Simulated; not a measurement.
# LaSi2 (ThSi2 type): how the settings move a calculation

How sensitive is a calculation of LaSi2 (ThSi2 type) to its settings? A reference run comes first, then three runs with altered input.

Computed with an electronic-structure code (reference: DFT PBE, scalar-relativistic, plane waves, PAW, unless a step's input says otherwise).

1 further run of the same task is left out (set aside as unsound or not needed).

**1. The system as given**

Symmetry: I4_1/amd, No. 141, tetragonal system. The conventional cell has a = 4.169 Å, b = 4.169 Å, c = 14.497 Å, α = 90.00°, β = 90.00°, γ = 90.00°. Around La (site symmetry -4m2) lie 12 Si at 3.19 Å. Around Si (site symmetry 2mm) lie 3 Si at 2.41 to 2.42 Å and 6 La at 3.19 Å.

As a file:

```
La Si
1.0
    -2.08465    2.08465    7.24828
     2.08465   -2.08465    7.24828
     2.08465    2.08465   -7.24828
La Si
2 4
Direct
  0.00000 0.00000 0.00000
  0.75000 0.25000 0.50000
  0.41650 0.41650 0.00000
  0.16650 0.66650 0.50000
  0.33350 0.83350 0.50000
  0.58350 0.58350 0.00000
```

**2. Baseline**

File input.yaml:

```yaml
crystal:
  lattice:
    - [-2.0846519655, 2.0846519655, 7.2482833491]
    - [2.0846519655, -2.0846519655, 7.2482833491]
    - [2.0846519655, 2.0846519655, -7.2482833491]
  atoms:
    - { symbol: La, position: [0.0, 0.0, 0.0] }
    - { symbol: La, position: [0.75, 0.25, 0.5] }
    - { symbol: Si, position: [0.4165, 0.4165, 0.0] }
    - { symbol: Si, position: [0.1665, 0.6665, 0.5] }
    - { symbol: Si, position: [0.3335, 0.8335, 0.5] }
    - { symbol: Si, position: [0.5835, 0.5835, 0.0] }
basis:
  ecutwfc: 420
  ecutrho_ratio: 4
kpoints:
  mp_grid: { grid: [8, 8, 8] }
hamiltonian:
  xc: pbe
scf:
  occupations: { method: gaussian, width: 0.05 }
output:
  forces: true
  stress: true
  eigenvalues: true
relax:
  f_tol: 0.015
  max_steps: 40
  cell: { stress_tol: 0.15, fix: [volume] }
```

Launch:

```bash
$ dft run input.yaml --threads 8 --pin off --max-ram 12288MiB --backend cpu --events-out ev --progress --plain --runs-dir out
```

Excerpt of the output:

```text
[...]
Basis set: ecut = 420 eV, 2437 PW (Γ), FFT grids on a1+a3, a2+a3, a3, exchange–correlation on 60×60×108 points (8 copies of the dense FFT grid, shifted against one another)
[...]
k-points: 59 of 512
[...]
SCF iter   1: F=—  HF=-15047.311429 eV  |F-HF|=—  |Δ(HF+E_count)|=         —  Δρ=1.81e-3  dr2=5.00e-3  ethr=1.77e-3  ⟨swp⟩=7.0  Hψ=8353  notcnv=0
preconditioner: auto → Kerker (q_TF=auto, 2.234 Å⁻¹)  [metal: Δε(μ)=0.005 eV  Ē_g=9.977 eV  σ=0.050 eV  W_gap=0.06  n_scr=24 (ndim 8)  ℏωp=19.3 eV  f_vac=0.000  D(μ)=4.76/eV (n_scr^D=34)]
SCF iter   2: F=—  HF=-15047.309985 eV  |F-HF|=—  |Δ(HF+E_count)|=   1.44e-3  Δρ=1.02e-3  dr2=1.59e-3  ethr=1.32e-5  ⟨swp⟩=2.1  Hψ=2958  notcnv=0  defer=1
[...]
relax step   1: F+E_penalty+E_count = -15047.30977476 eV  Δ(F+E_penalty+E_count) = +0.000e0 eV  max|allowed force component| = 7.274e-2 eV/Å  Δτ_max = 0.0000 Å  P = +2.620 GPa  Ω = 125.998 Å³  fix = [volume]  reactions: volume +2.620 GPa  (6 SCF iters, dr2 thr
Basis set: ecut = 420 eV, 2451 PW (Γ), FFT grids on a1+a3, a2+a3, a3, exchange–correlation on 60×60×108 points (8 copies of the dense FFT grid, shifted against one another)
[...]
relax step   2: F+E_penalty+E_count = -15047.33536645 eV  Δ(F+E_penalty+E_count) = -2.559e-2 eV  max|allowed force component| = 9.313e-2 eV/Å  Δτ_max = 0.0066 Å  P = +2.532 GPa  Ω = 125.998 Å³  energy of the carried Pulay correction = -6.413e-18 eV  fix = [vol
Basis set: ecut = 420 eV, 2471 PW (Γ), FFT grids on a1+a3, a2+a3, a3, exchange–correlation on 60×60×108 points (8 copies of the dense FFT grid, shifted against one another)
[...]
relax step   3: F+E_penalty+E_count = -15047.36605497 eV  Δ(F+E_penalty+E_count) = -3.069e-2 eV  max|allowed force component| = 8.842e-2 eV/Å  Δτ_max = 0.0188 Å  P = +3.268 GPa  Ω = 125.998 Å³  energy of the carried Pulay correction = -8.551e-18 eV  fix = [vol
Basis set: ecut = 420 eV, 2447 PW (Γ), FFT grids on a1+a3, a2+a3, a3, exchange–correlation on 60×60×108 points (8 copies of the dense FFT grid, shifted against one another)
[...]
relax step   4: F+E_penalty+E_count = -15047.36858173 eV  Δ(F+E_penalty+E_count) = -2.527e-3 eV  max|allowed force component| = 1.133e-1 eV/Å  Δτ_max = 0.0019 Å  P = +3.090 GPa  Ω = 125.998 Å³  energy of the carried Pulay correction = +1.077e-15 eV  fix = [vol
[...]
relax step   5: F+E_penalty+E_count = -15047.37015165 eV  Δ(F+E_penalty+E_count) = -1.570e-3 eV  max|allowed force component| = 2.639e-2 eV/Å  Δτ_max = 0.0062 Å  P = +3.082 GPa  Ω = 125.998 Å³  energy of the carried Pulay correction = +9.235e-16 eV  fix = [vol
Basis set: ecut = 420 eV, 2463 PW (Γ), FFT grids on a1+a3, a2+a3, a3, exchange–correlation on 60×60×108 points (8 copies of the dense FFT grid, shifted against one another)
[...]
SCF iter   3: F=-15047.370916 eV  HF=-15047.370916 eV  |F-HF|=2.18e-11  |Δ(HF+E_count)|=   3.90e-7  Δρ=6.15e-7  dr2=4.32e-10  ethr=1.42e-12  ⟨swp⟩=7.0  Hψ=8358  notcnv=0
[...]
relax step   7: F+E_penalty+E_count = -15047.37091553 eV  Δ(F+E_penalty+E_count) = -3.017e-4 eV  max|allowed force component| = 1.125e-2 eV/Å  Δτ_max = 0.0000 Å  P = +3.009 GPa  Ω = 125.998 Å³  fix = [volume]  reactions: volume +3.009 GPa  stress off target by
[...]
SCF converged after 3 iterations
Free energy (F): -15047.370916 eV
[...]
E sigma→0 (E₀):  -15047.368940 eV
[...]
Fermi energy:    11.298955 eV
[...]
  P = ⅓ Tr σ = 3.0089 GPa (30.089 kbar)
[...]
--- Relaxed structure (6 steps of the walk, 6 accepted, 1 SCFs on fresh bases) ---
[...]
```

Run time: 15 s. Hardware: 8 threads of Arm Neoverse V1, shared host; peak memory 0.66 GiB.

**3. Changing settings: mp_grid.shift [0.5, 0.5, 0.5], hubbard.sites [{species: La, l: f, u_eff: 1.0}], hubbard.double_counting fll**

File input.yaml:

```yaml
crystal:
  lattice:
    - [-2.134452916564, 2.134452916564, 6.913995983918]
    - [2.134452916564, -2.134452916564, 6.913995983918]
    - [2.134452916564, 2.134452916564, -6.913995983918]
  atoms:
    - { symbol: La, position: [6.481823609568e-20, 6.481823609568e-20, -2.708881364759e-34] }
    - { symbol: La, position: [0.75, 0.25, 0.5] }
    - { symbol: Si, position: [0.4154563898091, 0.4154563898091, -2.483000806783e-34] }
    - { symbol: Si, position: [0.1654563898091, 0.6654563898091, 0.5] }
    - { symbol: Si, position: [0.3345436101909, 0.8345436101909, 0.5] }
    - { symbol: Si, position: [0.5845436101909, 0.5845436101909, -3.486430405242e-34] }
basis:
  ecutwfc: 420
  ecutrho_ratio: 4
kpoints:
  mp_grid: { grid: [8, 8, 8], shift: [0.5, 0.5, 0.5] }
hamiltonian:
  xc: pbe
  hubbard: { sites: [{ species: La, l: f, u_eff: 1.0 }], double_counting: fll }
scf:
  occupations: { method: gaussian, width: 0.05 }
output:
  forces: true
  stress: true
```

Launch:

```bash
$ dft run input.yaml --threads 8 --pin off --max-ram 12288MiB --backend cpu --events-out ev --progress --plain --runs-dir out
```

Log (excerpt; [...] marks lines left out):

```text
Warning: RAYON_NUM_THREADS=8 ignored (pool sized by the plan → 8); use --threads N
[...]
La: projections on atomic orbitals take those of the free atom [Kr 4d10] 4f0 5s2 5p6 5d1 6s2, of charge +0.00 (hamiltonian.pseudopotentials.projection_atoms); the dataset's partial waves leave at most 1.9e-5 of an orbital's norm unspanned inside its sphere
Si: projections on atomic orbitals take those of the free atom [Ne] 3s2 3p2, of charge +0.00 (hamiltonian.pseudopotentials.projection_atoms); the dataset's partial waves leave at most 6.1e-8 of an orbital's norm unspanned inside its sphere
[...]
Pseudopotentials: kind: paw
Pseudopotential: La, paw, valence charge 11, recommended cutoff 420 eV (normal), La.paw
Pseudopotential: Si, paw, valence charge 4, recommended cutoff 420 eV (normal), Si.paw
Functional definition: PBE
[...]
Crystal: 6 atoms, lattice volume = 125.998 Å³
Basis set: ecut = 420 eV, 2463 PW (Γ), FFT grids on a1+a3, a2+a3, a3, exchange–correlation on 60×60×108 points (8 copies of the dense FFT grid, shifted against one another)
Bands: 25, of which v1, the nominal top of the filled ones, is band 19 counted from 1 (18 counted from 0)
Symmetry: 16 space group operations
Space group: I41/amd (ITA 141), of the structure as read, at distance tolerance 5.0e-5 Å
k-points: 56 of 512
[...]
SCF iter   1: F=—  HF=-15047.293445 eV  |F-HF|=—  |Δ(HF+E_count)|=         —  Δρ=2.24e-2  dr2=4.96e-1  ethr=1.32e-3  ⟨swp⟩=1.0  Hψ=9743  notcnv=0
[...]
SCF iter   7: F=-15047.175833 eV  HF=-15047.175833 eV  |F-HF|=3.82e-9  |Δ(HF+E_count)|=   4.40e-8  Δρ=2.27e-6  dr2=1.06e-8  ethr=2.63e-10  ⟨swp⟩=4.2  Hψ=4848  notcnv=0
[...]
SCF converged after 7 iterations
Free energy (F): -15047.175833 eV
[...]
E sigma→0 (E₀):  -15047.173596 eV
Entropy (-TS):   -0.004474 eV (-0.746 meV/atom)
Fermi energy:    11.371077 eV
[...]
--- Forces (eV/Å), atoms counted from 1 ---
  atom   1  La     0.00000000     0.00000000     0.00000000
  atom   2  La     0.00000000    -0.00000000     0.00000000
  atom   3  Si     0.00000000     0.00000000    -0.05533486
  atom   4  Si    -0.00000000     0.00000000    -0.05533486
  atom   5  Si     0.00000000     0.00000000     0.05533486
  atom   6  Si    -0.00000000    -0.00000000     0.05533486
[...]
--- Stress (GPa, compression-positive) ---
        3.366294       0.000000       0.000000
        0.000000       3.366294       0.000000
        0.000000      -0.000000       2.945597
  P = ⅓ Tr σ = 3.2261 GPa (32.261 kbar)
Occupation matrices written to <dir>
```

Run time: 2.5 s. Hardware: 8 threads of Arm Neoverse V1, shared host; peak memory 0.82 GiB.

Changing the k-point mesh and Hubbard U moves the energy by +32.5 meV/atom, and the largest force goes from 0.01 to 0.06 eV/Å. The U term adds an energy of its own, so the shift says nothing about which run is better.

**4. Changing settings: occupations.method tetrahedron_uncorrected, width left out**

File input.yaml:

```yaml
crystal:
  lattice:
    - [-2.134452916564, 2.134452916564, 6.913995983918]
    - [2.134452916564, -2.134452916564, 6.913995983918]
    - [2.134452916564, 2.134452916564, -6.913995983918]
  atoms:
    - { symbol: La, position: [6.481823609568e-20, 6.481823609568e-20, -2.708881364759e-34] }
    - { symbol: La, position: [0.75, 0.25, 0.5] }
    - { symbol: Si, position: [0.4154563898091, 0.4154563898091, -2.483000806783e-34] }
    - { symbol: Si, position: [0.1654563898091, 0.6654563898091, 0.5] }
    - { symbol: Si, position: [0.3345436101909, 0.8345436101909, 0.5] }
    - { symbol: Si, position: [0.5845436101909, 0.5845436101909, -3.486430405242e-34] }
basis:
  ecutwfc: 420
  ecutrho_ratio: 4
kpoints:
  mp_grid: { grid: [8, 8, 8] }
hamiltonian:
  xc: pbe
scf:
  occupations: { method: tetrahedron_uncorrected }
output:
  forces: true
  stress: true
```

Launch:

```bash
$ dft run input.yaml --threads 8 --pin off --max-ram 12288MiB --backend cpu --events-out ev --progress --plain --runs-dir out
```

Log:

```text
Warning: RAYON_NUM_THREADS=8 ignored (pool sized by the plan → 8); use --threads N
basis.fft_grid_basis auto: the FFT boxes are laid along the combinations [[1, 0, 1], [0, 1, 1], [0, 0, 1]] of the cell's own vectors, 4.269, 4.269 and 7.544 Å long. The dense box has 30×30×54 points. Along the cell's own vectors, as sized, it would have 54×54×54, 3.24 times as many. Of the 16 symmetry operations that the crystal satisfies within crystal.symmetry.tolerance (time reversal apart; of a slab, those that keep its plane) the dense box along the cell's own vectors carries 16, and the one as laid loses 12 of those. basis.fft_grid_basis: typed keeps the cell's own vectors: state it where this run's energies or levels are differenced outside the engine with another run's, or held beside a run that keeps those vectors.
Engine: dft, aarch64-unknown-linux-gnu
Pseudopotentials: kind: paw
Pseudopotential: La, paw, valence charge 11, recommended cutoff 420 eV (normal), La.paw
Pseudopotential: Si, paw, valence charge 4, recommended cutoff 420 eV (normal), Si.paw
Functional definition: PBE
  parameter kappa = 0.804
  parameter beta = 0.06672455060314922
  exchange = pbe_x(kappa = kappa, mu = beta*pi^2/3)
  correlation = pbe_c(beta = beta)
Crystal: 6 atoms, lattice volume = 125.998 Å³
Basis set: ecut = 420 eV, 2463 PW (Γ), FFT grids on a1+a3, a2+a3, a3, exchange–correlation on 60×60×108 points (8 copies of the dense FFT grid, shifted against one another)
Bands: 25, of which v1, the nominal top of the filled ones, is band 19 counted from 1 (18 counted from 0)
Symmetry: 16 space group operations
Space group: I41/amd (ITA 141), of the structure as read, at distance tolerance 5.0e-5 Å
k-points: 59 of 512
Non-local potential: La, projectors of the file, l = 0: 3, l = 1: 2, l = 2: 2, l = 3: 3
Non-local potential: Si, projectors of the file, l = 0: 2, l = 1: 2, l = 2: 2
PAW form: soft (Blöchl's): semilocal exchange-correlation on the pseudo side does not see the compensation charge
PAW one-centre angular grid: La, 590 points (default); XC on 64 Gauss nodes
PAW one-centre angular grid: Si, 110 points (default); XC on 64 Gauss nodes
Initial density: superposition of atomic densities (neutral atoms: chi_scale 0, normalization atom), corrected by the library's trained network
Initial wavefunctions: pseudopotential atomic-orbital guess
Functional: x = pbe(κ = 0.804, μ = 0.2195149727645171), c = pbe(β = 0.06672455060314922)
SCF iter   1: F=—  HF=-15047.292032 eV  |F-HF|=—  |Δ(HF+E_count)|=         —  Δρ=1.77e-3  dr2=3.20e-3  ethr=1.77e-3  ⟨swp⟩=7.7  Hψ=8431  notcnv=0  defer=4
preconditioner: auto → Kerker (q_TF=auto, 2.234 Å⁻¹)  [metal: no gap  n_scr=24 (ndim 8)  ℏωp=19.3 eV  f_vac=0.000]
SCF iter   2: F=—  HF=-15047.291210 eV  |F-HF|=—  |Δ(HF+E_count)|=   8.22e-4  Δρ=1.02e-3  dr2=8.33e-4  ethr=8.41e-6  ⟨swp⟩=3.0  Hψ=3543  notcnv=0  defer=71
SCF iter   3: F=—  HF=-15047.291443 eV  |F-HF|=—  |Δ(HF+E_count)|=   2.32e-4  Δρ=2.27e-4  dr2=7.49e-5  ethr=2.19e-6  ⟨swp⟩=4.1  Hψ=2920  notcnv=0  defer=71
SCF iter   4: F=—  HF=-15047.291444 eV  |F-HF|=—  |Δ(HF+E_count)|=   1.02e-6  Δρ=7.02e-5  dr2=7.34e-6  ethr=1.97e-7  ⟨swp⟩=3.8  Hψ=2537  notcnv=0  defer=71
SCF iter   5: F=—  HF=-15047.291444 eV  |F-HF|=—  |Δ(HF+E_count)|=   1.30e-7  Δρ=1.09e-5  dr2=1.43e-7  ethr=1.93e-8  ⟨swp⟩=3.9  Hψ=3007  notcnv=0  defer=71
SCF iter   6: F=-15047.291444 eV  HF=-15047.291444 eV  |F-HF|=3.46e-11  |Δ(HF+E_count)|=   2.95e-8  Δρ=2.03e-6  dr2=6.49e-9  ethr=2.63e-10  ⟨swp⟩=7.2  Hψ=5953  notcnv=0
SCF 1 converged in 6 iterations: F = -15047.291444 eV  dr2 = 6.49e-9
SCF converged after 6 iterations
Free energy (F): -15047.291444 eV
Harris-Foulkes:  -15047.291444 eV  (|F-HF|=3.46e-11)
Internal energy: -15047.291353 eV  (E = F + TS)
E sigma→0 (E₀):  -15047.291444 eV
Entropy (-TS):   -0.000091 eV (-0.015 meV/atom)
Fermi energy:    11.320950 eV
--- Per-component energies (eV) ---
  E_band       = 5.442081
  E_kinetic    = 552.639051
  E_local      = -645.654801  (includes V_loc(G=0)·N_el)
  E_nonlocal   = 295.007101
  E_hartree    = 214.507592
  E_xc         = -503.893908
  E_vxc        = -488.239115  (∫ρ·V_xc dr)
  E_paw        = -12884.311431  (= ΣΔE_a)
  E_vpaw       = -137.325755  (= ΣTr[D̂ρ^β])
  E_aug_tail   = 0.000025  (compensation charges beyond the density's cutoff)
  E_ewald      = -2075.584981
  E_smearing   = -0.000091  (= −TS)
  E_closure    = -0.000000  (closes the sum)
  Σ components = -15047.291444   (vs F -15047.291444, Δ=0.00e0)
--- Forces (eV/Å), atoms counted from 1 ---
  atom   1  La    -0.00000000     0.00000000     0.00000000
  atom   2  La    -0.00000000     0.00000000     0.00000000
  atom   3  Si     0.00000000     0.00000000    -0.02343765
  atom   4  Si     0.00000000     0.00000000    -0.02343765
  atom   5  Si     0.00000000    -0.00000000     0.02343765
  atom   6  Si    -0.00000000     0.00000000     0.02343765
  max |Σ_I F_I| component: 2.60e-18 eV/Å
--- Stress (GPa, compression-positive) ---
        3.113088       0.000000      -0.000000
        0.000000       3.113088      -0.000000
       -0.000000      -0.000000       3.073805
  P = ⅓ Tr σ = 3.1000 GPa (31.000 kbar)
--- Band table (eV; the first three rows and the last of 59) ---
  k-point 0: bands = ["-21.0943", "-21.0350", "-5.3872", "-4.8247", "-4.8247", "-4.8042", "-4.8042", "-4.6453", "-0.1031", "2.6420", "3.0407", "7.7232", "7.7232", "8.5698", "8.5702", "9.0060", "9.0060", "10.4056", "10.5387", "11.3596", "12.0373", "12.5213", "12.5213", "12.6445", "12.6445"]
  k-point 1: bands = ["-21.0867", "-21.0323", "-5.3337", "-4.9084", "-4.8911", "-4.8777", "-4.8506", "-4.6372", "0.2298", "2.6295", "3.1779", "6.9101", "6.9509", "8.2438", "8.6682", "9.2160", "9.7417", "10.7278", "10.7396", "11.1812", "11.5673", "11.9182", "12.0970", "12.9137", "12.9686"]
  k-point 2: bands = ["-21.0677", "-21.0268", "-5.2126", "-5.0784", "-5.0253", "-4.9802", "-4.9448", "-4.6507", "0.9017", "2.7236", "2.9655", "6.0586", "6.4999", "7.4168", "8.3124", "9.4580", "9.7500", "10.5124", "11.0474", "11.4568", "11.6035", "11.7125", "13.0663", "13.2970", "13.3968"]
  k-point 58: bands = ["-21.0648", "-21.0648", "-5.0475", "-5.0475", "-4.8946", "-4.8946", "-4.7318", "-4.7318", "0.7978", "0.7978", "5.6602", "5.6602", "7.7648", "7.7648", "8.9142", "8.9142", "8.9998", "8.9998", "11.6092", "11.6092", "12.3584", "12.3584", "13.0395", "13.0395", "13.2912"]
```

Run time: 2 s. Hardware: 8 threads of Arm Neoverse V1, shared host; peak memory 0.61 GiB.

Changing the smearing moves the energy by +12.9 meV/atom (σ→0 values).

**5. Changing settings: ecutwfc 200 eV, occupations.method cold, occupations.width 0.1**

File input.yaml:

```yaml
crystal:
  lattice:
    - [-2.134452916564, 2.134452916564, 6.913995983918]
    - [2.134452916564, -2.134452916564, 6.913995983918]
    - [2.134452916564, 2.134452916564, -6.913995983918]
  atoms:
    - { symbol: La, position: [6.481823609568e-20, 6.481823609568e-20, -2.708881364759e-34] }
    - { symbol: La, position: [0.75, 0.25, 0.5] }
    - { symbol: Si, position: [0.4154563898091, 0.4154563898091, -2.483000806783e-34] }
    - { symbol: Si, position: [0.1654563898091, 0.6654563898091, 0.5] }
    - { symbol: Si, position: [0.3345436101909, 0.8345436101909, 0.5] }
    - { symbol: Si, position: [0.5845436101909, 0.5845436101909, -3.486430405242e-34] }
basis:
  ecutwfc: "200 eV"
  ecutrho_ratio: 4
kpoints:
  mp_grid: { grid: [8, 8, 8] }
hamiltonian:
  xc: pbe
scf:
  occupations: { method: cold, width: 0.1 }
output:
  forces: true
  stress: true
```

Launch:

```bash
$ dft run input.yaml --threads 8 --pin off --max-ram 12288MiB --backend cpu --events-out ev --progress --plain --runs-dir out
```

Log (excerpt; [...] marks lines left out):

```text
Warning: basis.ecutwfc = 200 eV is below the records' recommended 420 eV, and the density's cutoff is lower with it unless basis.ecutrho_ratio is high enough to keep the records' density cutoff: compare with a run at a higher cutoff
Warning: basis.ecutrho_ratio = 4 (ecutrho = 800 eV) is below the records' recommended 1680 eV
Warning: RAYON_NUM_THREADS=8 ignored (pool sized by the plan → 8); use --threads N
[...]
Pseudopotentials: kind: paw
Pseudopotential: La, paw, valence charge 11, recommended cutoff 420 eV (normal), La.paw
Pseudopotential: Si, paw, valence charge 4, recommended cutoff 420 eV (normal), Si.paw
Functional definition: PBE
[...]
Crystal: 6 atoms, lattice volume = 125.998 Å³
Basis set: ecut = 200 eV, 787 PW (Γ), FFT grids on a1+a3, a2+a3, a3, exchange–correlation on 40×40×72 points (8 copies of the dense FFT grid, shifted against one another)
Bands: 25, of which v1, the nominal top of the filled ones, is band 19 counted from 1 (18 counted from 0)
Symmetry: 16 space group operations
[...]
SCF iter   6: F=-15044.760809 eV  HF=-15044.760809 eV  |F-HF|=5.30e-9  |Δ(HF+E_count)|=   3.41e-8  S|Δr|=    0.00e0  Δρ=3.77e-6  dr2=2.79e-8  ethr=3.32e-10  ⟨swp⟩=4.0  Hψ=4688  notcnv=0
[...]
SCF converged after 6 iterations
Stability not checked: this state was not tested for a lower state beside it, because cold or Methfessel-Paxton smearing, or corrected tetrahedra, fill the levels in a way that the test cannot read (fill_not_monotonic; see scf.lower_state_search)
Free energy (F): -15044.760809 eV
[...]
E sigma→0 (E₀):  -15044.761330 eV
Entropy (-TS):   0.001562 eV (0.260 meV/atom)
Fermi energy:    11.404601 eV
[...]
--- Forces (eV/Å), atoms counted from 1 ---
  atom   1  La    -0.00000000     0.00000000     0.00000000
  atom   2  La     0.00000000    -0.00000000     0.00000000
  atom   3  Si     0.00000000     0.00000000    -0.04703118
  atom   4  Si     0.00000000     0.00000000    -0.04703118
  atom   5  Si    -0.00000000     0.00000000     0.04703118
  atom   6  Si    -0.00000000    -0.00000000     0.04703118
[...]
--- Stress (GPa, compression-positive) ---
        4.394215      -0.000000      -0.000000
       -0.000000       4.394215      -0.000000
        0.000000       0.000000       4.710788
  P = ⅓ Tr σ = 4.4997 GPa (44.997 kbar)
```

It took 0.72 s on 8 threads of Arm Neoverse V1, shared host; peak memory 0.42 GiB.

Changing the cutoff and smearing moves the energy by +434.6 meV/atom (σ→0 values), and the pressure goes from 3.0 to 4.5 GPa and the largest force goes from 0.01 to 0.05 eV/Å. More than one kind of setting changed, and this run alone doesn't tell their shares apart. The log warns that the cutoff is under what these potentials recommend, so the shift holds truncation error. These settings are too coarse to quote as the system's properties.

**6. All runs together**

| run | ending | energy change | pressure (GPa) | gap (eV) | force (eV/Å) | cycles | time |
| --- | --- | --- | --- | --- | --- | --- | --- |
| reference | converged | 0 | 3.0 | 0.00 | 0.01 | - | 15 s |
| 1: mp_grid.shift [0.5, 0.5, 0.5], hubbard.sites [{species: La, l: f, u_eff: 1.0}], hubbard.double_counting fll | converged | +32.5 meV/atom (U changed: no physical gain or loss) | 3.2 | 0.00 | 0.06 | 7 | 2.5 s |
| 2: occupations.method tetrahedron_uncorrected, width left out | converged | +12.9 meV/atom (σ→0) | 3.1 | 0.00 | 0.02 | 6 | 2 s |
| 3: ecutwfc 200 eV, occupations.method cold, occupations.width 0.1 | converged | +434.6 meV/atom (σ→0) | 4.5 | 0.00 | 0.05 | 6 | 0.72 s |

Of the converged runs whose energies compare with the reference's, «ecutwfc 200 eV, occupations.method cold, occupations.width 0.1» moves the energy most (+434.6 meV/atom). Run 3 ran under the cutoff that the potentials recommend, as the log warns, so basis error is mixed into its values. A changed U is a change of model: its shifts are not errors of convergence. Of the variants the dearest is «mp_grid.shift [0.5, 0.5, 0.5], hubbard.sites [{species: La, l: f, u_eff: 1.0}], hubbard.double_counting fll» (2.5 s), the cheapest «ecutwfc 200 eV, occupations.method cold, occupations.width 0.1» (0.72 s), on a shared host.
